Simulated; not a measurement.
## Could Ga₂AsN exist in this structure?

Plane-wave DFT with scalar-relativistic PAW potentials. The crystal relaxes under PBE to R3m with a = 3.631 Å, c = 18.264 Å, 17.38 Å³/atom. No spin polarisation. The structure is a made-up candidate, not known to be the stable one.

```cif
data_structure
_symmetry_space_group_name_H-M 'R3m:H'
_symmetry_Int_Tables_number 160
_cell_length_a 3.6314
_cell_length_b 3.6314
_cell_length_c 18.2639
_cell_angle_alpha 90.000
_cell_angle_beta 90.000
_cell_angle_gamma 120.000
_cell_volume 208.58
loop_
_atom_site_label
_atom_site_type_symbol
_atom_site_symmetry_multiplicity
_atom_site_Wyckoff_symbol
_atom_site_fract_x
_atom_site_fract_y
_atom_site_fract_z
_atom_site_occupancy
Ga1 Ga 3 a 0.00000 0.00000 0.01649 1
Ga2 Ga 3 a 0.33333 0.66667 0.15325 1
As1 As 3 a 0.33333 0.66667 0.28946 1
N1 N 3 a 0.00000 0.00000 0.12413 1
```

Problem. Test it against the elements, against displacements at the zone centre and against strain.

Solution.
- Energy over the elements: -0.044 eV/atom (PBE, standard states in the same functional, gases uncorrected)
- Optical modes at Γ: all 9 real, 81 to 534 cm⁻¹ (PBE, no gap at this level, so no LO-TO term)
- Least eigenvalue of the elastic tensor: 26 GPa (PBE, smearing 0.15 eV on a cell relaxed with it; where the run has no gap this value hangs on mesh and smearing)

It passes all three tests. So it is a local minimum against everything tried and bound against the elements. Modes at other wave vectors, other structures and decomposition into other compounds weren't tested here.

Time and hardware: 6 timed runs behind this took 4 s to 23 min of wall time each (median 50 s), on 1 to 2 threads of Intel Xeon Platinum 8488C (Sapphire Rapids), where recorded. Among them: PBE cell relaxation (4 atoms), 72 s on 2 threads; PBE phonon run, 14 min on 2 threads; PBE elastic-constant run (4 atoms), 23 min on 2 threads. The times give a sense of scale, and aren't a controlled comparison. Some hosts were shared, and the program was a development build.
